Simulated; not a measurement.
rocksalt-structured ThAs: a workflow

**The experiment.** The Crystallography Open Database holds a cell as deposited of cubic ThAs (space group Fm-3m), temperature not stated (1963): a = 5.972 Å, 26.62 Å³/atom.

The computed numbers are results of HSE06, scalar-relativistic (no spin polarisation) in a plane-wave PAW code at 420 eV, Γ-centred 6×6×6 mesh, 0.05 eV Gaussian smearing; PAW files: the program's generated set soft_2.

The start was a prototype's sites filled with these elements; the Crystallography Open Database holds the compound in this structure.

The start, 8 % over the database's volume:

```
Th As
1.0
     0.00000    3.06359    3.06359
     3.06359    0.00000    3.06359
     3.06359    3.06359    0.00000
Th As
1 1
Direct
  0.50000 0.50000 0.50000
  0.00000 0.00000 0.00000
```

The steps in volume:

```csv
run,level,k-mesh,kind,V (Å³/atom),P (GPa),E − E(final) (meV/atom),gap on the mesh (eV)
1,PBE,6×6×6,fixed cell,28.75,-5.1,–,metal
2,PBE,6×6×6,fixed cell,27.78,-2.2,–,metal
3,PBE,6×6×6,fixed cell,27.14,0.0,–,metal
4,HSE06,6×6×6,fixed cell,27.14,-1.4,1.5,metal
5,HSE06,6×6×6,fixed cell,26.89,-0.4,0.1,metal
6,HSE06,6×6×6,fixed cell,26.79,0.0,0.0,metal
```

The volume is at zero pressure for this level.

The final structure (symmetry read at 0.01 Å). It takes space group Fm-3m (No. 225, cubic). The conventional cell has a = 5.984 Å, b = 5.984 Å, c = 5.984 Å, α = 90.00°, β = 90.00°, γ = 90.00°. Th (site symmetry m-3m) is surrounded by 6 As at 2.99 Å. Around As (site symmetry m-3m) lie 6 Th at 2.99 Å. (Shells end 15 % past the nearest neighbour.)

- At the final geometry the gap, band path included, is zero (metallic).
- The equation of state gives B0 = 109 GPa and B0′ = 4.3.
- The runs in the table took roughly 4 core-minutes.

**Reading the result.**

With 27 valence electrons in the calculation's cell and no magnetic order, the bands, two electrons each, can't all be full or empty: band theory demands a metal. (Only strong correlation, outside this picture, could make a Mott insulator of it.) A formal count (Th⁴⁺, As³⁻) leaves 1 electron a formula unit beyond the anions' closed shells. It goes into the bands above the anion p states, which fits the metal found.

**Comparison.** The computed cell (5.984 Å, 26.79 Å³/atom) differs from the database's by +0.6 % in volume, about +0.2 % in length. The static lattice lacks zero-point motion and thermal expansion, roughly 0.4 to 1.1 % in volume at 300 K (room temperature assumed) by Grüneisen's rule, γ·3k_BT/(B0·V0) with γ of 1 to 2.5, so this level's own overestimate is larger than the figure, nearer 1.1 to 1.7 %.

These numbers lack spin–orbit coupling. Spin polarisation wasn't tried. Pressures of hybrids are less tightly converged. For a metal under a hybrid functional this mesh is coarse.
